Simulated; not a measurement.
## Relaxing Ta2Si

Computed with an electronic-structure code, DFT PBE, scalar-relativistic, plane waves, PAW. Cutoff 420 eV, Γ-centred k mesh, Gaussian smearing, no spin polarisation in the final step.

Ta2Si was placed on the ThSi2 structure type (I4_1/amd, No. 141), with Si in place of Th, Ta in place of Si, at a guessed volume.

```
CELL_PARAMETERS angstrom
-1.91006 1.91006 6.64124
1.91006 -1.91006 6.64124
1.91006 1.91006 -6.64124
ATOMIC_POSITIONS crystal
Ta 0.41650 0.41650 0.00000
Ta 0.16650 0.66650 0.50000
Ta 0.33350 0.83350 0.50000
Ta 0.58350 0.58350 0.00000
Si 0.00000 0.00000 0.00000
Si 0.75000 0.25000 0.50000
```

Cell and atoms relax at zero pressure; the relaxation can't lower the symmetry of the start. After a coarse first stage the cell is made exact in the group found at 0.06 Å.

The zero of energy is the elements' standard structures at the same level; no fitted shifts are applied.

Q: Describe the relaxed structure.

A: It keeps I4_1/amd (No. 141), but not the shape of the type it started on. Conventional cell: a = 2.864 Å, c = 24.841 Å. Around Ta lie 4 Si at 2.74 Å and 6 Ta at 2.86–2.90 Å; Si is coordinated by 8 Ta at 2.74 Å and 4 Si at 2.86 Å.

```cif
data_structure
_symmetry_space_group_name_H-M 'I4_1/amd:1'
_symmetry_Int_Tables_number 141
_cell_length_a 2.8641
_cell_length_b 2.8641
_cell_length_c 24.8408
_cell_angle_alpha 90.000
_cell_angle_beta 90.000
_cell_angle_gamma 90.000
_cell_volume 203.77
loop_
_atom_site_label
_atom_site_type_symbol
_atom_site_symmetry_multiplicity
_atom_site_Wyckoff_symbol
_atom_site_fract_x
_atom_site_fract_y
_atom_site_fract_z
_atom_site_occupancy
Ta1 Ta 8 e 0.00000 0.00000 0.42585 1
Si1 Si 4 a 0.00000 0.00000 0.00000 1
```

Q: What are its volume, energy, density and gap?

A: The volume per atom is 16.98 Å³. The density is 12.71 g/cm³, the energy over the elements is 0.11 eV/atom and the gap on the 18×18×18 mesh is 0 eV (a metal).

The final run used a 18×18×18 mesh on its 6-atom cell and 0.10 eV smearing. The k mesh leaves about 4 meV/atom of noise in metals. Spin–orbit coupling is left out. A structure relaxed within its symmetry needn't be a true minimum. The steps took of the order of 6 core-minutes in all.